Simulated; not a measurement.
Level of theory: DFT PBE, scalar-relativistic, plane waves, PAW. Settings: cutoff 420 eV, Γ-centred meshes spaced at most about 0.3 Å⁻¹, and about 0.25 Å⁻¹ or finer for metals (2π included), Gaussian smearing. No spin polarisation in the final relaxations.

Temperature and zero-point effects are left out. All come from trial cells, and lower structures may exist.

Task: Which of these relaxed structures of HfPdSe₄ is the lowest in energy?
A. Space group I422 (No. 97), tetragonal, a = 6.180 Å, c = 6.326 Å. Hf has 8 Se at 2.79 Å and 2 Pd at 3.16 Å; Pd has 8 Se at 2.79 Å and 2 Hf at 3.16 Å; Se has 2 Hf at 2.79 Å, 2 Pd at 2.79 Å and 1 Se at 2.96 Å.
B. Space group P-3m1 (No. 164), trigonal, a = 3.755 Å, c = 13.430 Å. Hf has 6 Se at 2.68 Å; Pd is surrounded by 6 Se at 2.53 Å; around Se on its first site lie 3 Hf at 2.68 Å; Se on its second site is surrounded by 3 Pd at 2.53 Å.
C. Space group Cmmm (No. 65), orthorhombic, a = 5.096 Å, b = 8.358 Å, c = 7.198 Å. Hf is surrounded by 6 Se at 2.75–2.92 Å; Pd has 4 Se at 2.45 Å; Se on a site of symmetry m2m has 3 Hf at 2.75–2.92 Å and 3 Se at 2.85–2.87 Å; around Se on a site of symmetry 2/m lie 2 Pd at 2.45 Å and 2 Se at 2.55 Å.

Result: B. It has space group P-3m1 (No. 164); the next, A, with space group I422 (No. 97), lies 0.37 eV/atom higher. Counting Se atoms around Hf and Pd (those within 1.25 times the shortest such distance or 1.15 times the sum of covalent radii), the lowest has Hf 6, Pd 6 and the next has Hf 8, Pd 8.

No dispersion correction is applied, so the spacing and binding between layers, chains or molecules are poorly described (P-3m1, Cmmm), and this can change margins and order among such cells. Spin–orbit coupling, which can matter for Hf, is left out. Cells relaxed within their symmetry can be saddle points. Some structure types and database cells were kept out of the candidates from the start, so a known form may be missing.

Run times: 3 of the runs behind this (PBE cell relaxation; inputs of 6 atoms) took 69 s to 2.1 min of wall time each, on one thread of AMD EPYC 9R45 (Zen 5). Launch command: `dft run input.yaml --threads 1 --pin off --max-ram 2560MiB --backend cpu --events-out ev --progress --plain --runs-dir out`. The hosts were shared with other jobs. The program was a development build.
